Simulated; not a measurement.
**SnSe2: phonons across the zone**

Theory: DFT PBE+D3(BJ), scalar-relativistic, plane waves, PAW. Cutoff 420 eV, 12×12×6 k-points (Γ-centred), Gaussian smearing of 0.01 eV. No spin polarisation. Phonons by linear response, acoustic sum rule imposed.

Equilibrium structure at this level:
```yaml
crystal:
  lattice:
    - [3.31945, -1.91649, 0.02473]
    - [3.31945, 1.91649, 0.02473]
    - [-2.26368, 0.00000, 6.17703]
  atoms:
    - { symbol: Sn, position: [0.50000, 0.50000, 0.50000] }
    - { symbol: Se, position: [0.74750, 0.74750, 0.24298] }
    - { symbol: Se, position: [0.25250, 0.25250, 0.75702] }
```

The cell was found from a structure generator's guess, not taken from experiment. Some empty bands missed the eigensolver's threshold. Spin–orbit coupling is left out, which matters for heavy elements. The q mesh is coarse, so values between its points are rough.

Force constants from linear response on a 2×2×1 q mesh.

Path: Γ–C | C2–Y2–Γ–M2–D | D2–A–Γ | L2–Γ–V2. Only the points of the 2×2×1 mesh were computed; the rest is interpolation, which is rough on so few points. On the mesh no mode is imaginary. Distance along the path (Å⁻¹), then the branches (cm⁻¹, negative for imaginary):
```
0.000  0 0 0 101 101 143 143 184 244
0.282  -16 28 60 105 117 145 148 187 232
0.564  26 61 101 117 130 154 155 197 206
0.846  35 100 117 126 130 155 166 187 200
1.128  22 114 119 128 136 152 165 191 193
1.192  22 110 120 126 135 153 166 188 197
1.320  28 97 114 124 134 155 168 181 205
1.448  39 82 103 125 136 156 170 175 213
1.575  48 71 94 126 139 154 170 173 217
1.765  47 66 94 123 143 153 168 175 217
2.016  27 49 101 109 144 150 156 187 212
2.268  -16 29 77 103 124 146 152 187 226
2.519  -10 10 27 101 104 144 145 184 242
2.765  8 9 27 101 104 143 144 184 242
3.005  27 29 77 105 122 144 147 189 227
3.245  41 52 110 111 136 145 149 193 211
3.486  49 66 114 115 146 148 161 176 217
3.683  53 67 112 118 145 151 166 170 217
3.837  60 72 110 127 141 151 171 172 210
3.991  52 94 109 136 137 150 172 181 198
4.145  50 106 109 134 140 150 174 186 190
4.222  51 104 113 133 138 150 172 185 194
4.478  60 83 113 128 131 148 157 197 200
4.734  38 65 100 119 124 143 144 194 218
4.989  -32 61 69 100 108 142 145 179 240
5.245  -40 44 62 80 104 142 149 169 250
5.372  -37 39 56 84 105 142 148 171 249
5.499  -29 28 41 92 104 142 147 177 247
5.625  -16 14 21 98 102 143 144 182 245
5.752  0 0 0 101 101 143 143 184 244
5.878  55 70 109 121 147 152 157 176 219
6.129  41 60 102 110 145 149 150 187 216
6.380  18 40 73 102 126 144 149 187 228
6.631  -4 13 26 101 105 143 144 184 242
6.877  -10 12 26 102 105 144 144 184 242
7.118  -7 34 74 104 125 145 151 189 226
7.358  37 54 106 107 143 148 158 190 212
7.598  57 66 106 120 147 150 167 175 216
```

Time and hardware: the PBE+D3(BJ) phonon run behind this took 31 min of wall time on one thread of Arm Neoverse V2, with a peak memory of 1.8 GiB. The command was `dft run input.yaml --threads 1 --pin off --max-ram 2560MiB --backend cpu --events-out ev --progress --plain --runs-dir out`. The host was shared with other jobs. The program was a development build.
